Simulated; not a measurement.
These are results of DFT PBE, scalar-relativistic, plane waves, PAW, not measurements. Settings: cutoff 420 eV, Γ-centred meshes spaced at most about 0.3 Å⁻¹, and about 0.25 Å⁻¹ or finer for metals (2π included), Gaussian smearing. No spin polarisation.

Energies over the elements count from the elements' standard structures at the same level (F₂ as a molecule), with no fitted energy shifts. The references include grey tin.

Temperature and zero-point effects are left out. The comparison covers the computed candidates alone.

A search for Sn4F gave 6 distinct relaxed structures. Coordination counts Sn atoms around F (those within 1.25 times the shortest such distance or 1.15 times the sum of covalent radii, 1.27 where that leaves under three; the shortest distance is added where it exceeds 1.18 times the sum of covalent radii). Cells relaxed within their symmetry can be saddle points.

**Question.** Which structure of Sn4F came out lowest?

**Answer.** The one with space group P2_1/c (No. 14), reached from: a relaxed cell, shaken at random and relaxed again. It has a = 5.069 Å, b = 9.286 Å, c = 5.494 Å, β = 90.6°, 25.9 Å³/atom, no gap on the mesh. Sn on its first site is surrounded by 1 F at 3.10 Å, 7 Sn at 3.24–3.39 Å and 1 F at 3.48 Å; Sn on its second site has 1 F at 2.29 Å and 8 Sn at 3.13–3.45 Å; around F lie 2 Sn at 2.29 Å, 2 Sn at 3.10 Å and 4 Sn at 3.48–3.49 Å. Its energy over the elements is −0.47 eV/atom. Whether it is stable depends on the other phases of the system, which aren't compared here. An observed structure of this formula, if there is one, may be missing.

```
Sn F
1.0
     5.06901    0.00000    0.00000
     0.00000    9.28632    0.00000
    -0.05731    0.00000    5.49387
Sn F
8 2
Cartesian
  2.7523 7.8512 4.2610
  2.2307 3.2080 3.9798
  4.7487 1.2775 4.6263
  0.2343 5.9206 3.6145
  0.2630 8.0088 0.8676
  4.7774 3.3657 1.8793
  2.7810 6.0783 1.5141
  2.2594 1.4352 1.2329
  -0.0287 0.0000 2.7469
  0.0000 4.6432 0.0000
```

**Question.** How much higher is the F-43m structure with 49.7 Å³/atom and coordination F 4 from 2.4 Å (reached from: SO4 type (F-43m))?

**Answer.** 0.84 eV/atom. It has no gap on its mesh.

**Question.** How much higher is the P4/mmm structure with 33.8 Å³/atom and coordination F 4 from 2.5 Å (reached from: random cell)?

**Answer.** 58 meV/atom. It has no gap on its mesh.

Some candidate types were left out of the draw beforehand, so a known form may be missing.
